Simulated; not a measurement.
These are results of DFT PBE, scalar-relativistic, plane waves, PAW, not measurements. The screen uses 420 eV, coarse Γ-centred meshes (up to 0.6 Å⁻¹ on the start cell), Gaussian smearing of 0.2 eV, tolerances of 0.08 eV/Å and 0.8 GPa and 16 steps at most, with the symmetry of each start kept. No spin polarisation. Energies are free energies per atom, good to about 0.1 eV/atom between metallic cells, end volumes are rough, and groups of ends are read at 0.1 Å.

Two unrelaxed guesses for Ba3Bi2:

A.

Space group P6_3mc (No. 186). a = 6.275 Å, b = 6.275 Å, c = 9.959 Å, α = 90.00°, β = 90.00°, γ = 120.00°
```
atom  site  symmetry       x       y       z
  Ba    6c       .m. 0.4937  0.5063  0.8455
  Bi    2b       3m. 0.3333  0.6667  0.0467
  Bi    2b       3m. 0.3333  0.6667  0.5298
```

B.

Space group Pmmm (No. 47). a = 5.021 Å, b = 6.177 Å, c = 7.447 Å, α = 90.00°, β = 90.00°, γ = 90.00°
| atom | site | symmetry | x | y | z |
| --- | --- | --- | --- | --- | --- |
| Ba | 1c | mmm | 0.0000 | 0.0000 | 0.5000 |
| Ba | 1b | mmm | 0.5000 | 0.0000 | 0.0000 |
| Ba | 1a | mmm | 0.0000 | 0.0000 | 0.0000 |
| Bi | 1h | mmm | 0.5000 | 0.5000 | 0.5000 |
| Bi | 1d | mmm | 0.5000 | 0.0000 | 0.5000 |

Question: Does the order of the two change on relaxation?

Answer: As given, B is lower by 0.15 eV/atom. Relaxed, A is lower by 0.90 eV/atom, so the order turns round. A goes from P6_3mc at 34.0 Å³/atom to P6/mmm at 70.5 Å³/atom and gains 3.04 eV/atom. B goes from Pmmm at 46.2 Å³/atom to P4/mmm at 61.1 Å³/atom and gains 1.99 eV/atom. The closest pair in A goes from Ba–Bi at 2.63 Å to Ba–Bi at 3.57 Å. The closest pair in B goes from Ba–Bi and Ba–Ba at 2.51 Å to Bi–Bi at 3.06 Å. At the end: counting all near atoms (those within 1.25 times the shortest distance at each site; a plus sign parts nearer from farther groups; a slash parts the counts of unlike sites), A has Ba 4, Bi 6 and B has Ba 4, Bi 2/2+4. The lowest end among all the guesses of this search lies 0.22 eV/atom under the better of the two.

Spin–orbit coupling, which can matter for Bi, is left out.

Time and hardware: of two of the runs behind this (PBE cell relaxation; inputs of 5 to 10 atoms), the shorter took 32 s of wall time and the longer 2.2 min, on one thread of AMD EPYC 9R45 (Zen 5). Launch command: `dft run input.yaml --threads 1 --pin off --max-ram 2560MiB --backend cpu --events-out ev --progress --plain --runs-dir out`. The hosts were shared with other jobs. The program was a development build.
